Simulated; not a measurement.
Formation energy of zincblende-structured YS

Method: r²SCAN, scalar-relativistic; no spin polarisation; PAW, 500 eV, 10×10×10 k-mesh, Gaussian smearing of 0.05 eV. The datasets are the program's generated set soft_2.

The start was a prototype's sites filled with these elements. The Crystallography Open Database lists the compound in space group Fm-3m (rock salt), so this is a trial structure.

The structure is cubic, space group F-43m (No. 216). The conventional cell has a = 6.112 Å, b = 6.112 Å, c = 6.112 Å, α = 90.00°, β = 90.00°, γ = 90.00°. Y (site symmetry -43m) is surrounded by 4 S at 2.65 Å. S (site symmetry -43m) has 4 Y at 2.65 Å as nearest neighbours. (Shells end 15 % past the nearest neighbour.)

The elements were computed in their standard states with the same datasets, cutoff and functional. Total energies depend on the potentials used, so only differences within one code and one set of settings carry meaning.

Energy of the relaxed cell (2 atoms, smearing extrapolated to zero): -4769.216 eV. Elements, in eV/atom: Y -3859.708, S -905.816.

Problem. What is the formation energy?

Solution. [-4769.216 − (1 × -3859.708 + 1 × -905.816)] / 2 = -1.85 eV/atom, or -178 kJ per mole of atoms.

The value is for 0 K, without zero-point energy. Uncorrected semilocal values for oxides, chalcogenides and halides often miss by tenths of an eV an atom. A negative value shows stability against the elements alone, not against other compounds or structures.

The calculation's cell holds 17 valence electrons, an odd number. Without magnetic order each band takes two, so one stays part-filled and the crystal must be a metal. (Only strong correlation, outside this picture, could make a Mott insulator of it.) A formal count (Y³⁺, S²⁻) leaves 1 electron a formula unit beyond the anions' closed shells. It goes into the bands above the anion p states, which fits the metal found.

Spin polarisation wasn't tried.

Timing: the r2SCAN single point behind this (2 atoms in its input) took 28 s on 2 threads of Arm Neoverse V2, with a peak memory of 0.48 GiB. Command: `dft run input.yaml --threads 2 --pin off --max-ram 2662MiB --backend cpu --events-out ev --progress --plain --runs-dir out`. The host was shared with other jobs. The program was a development build.
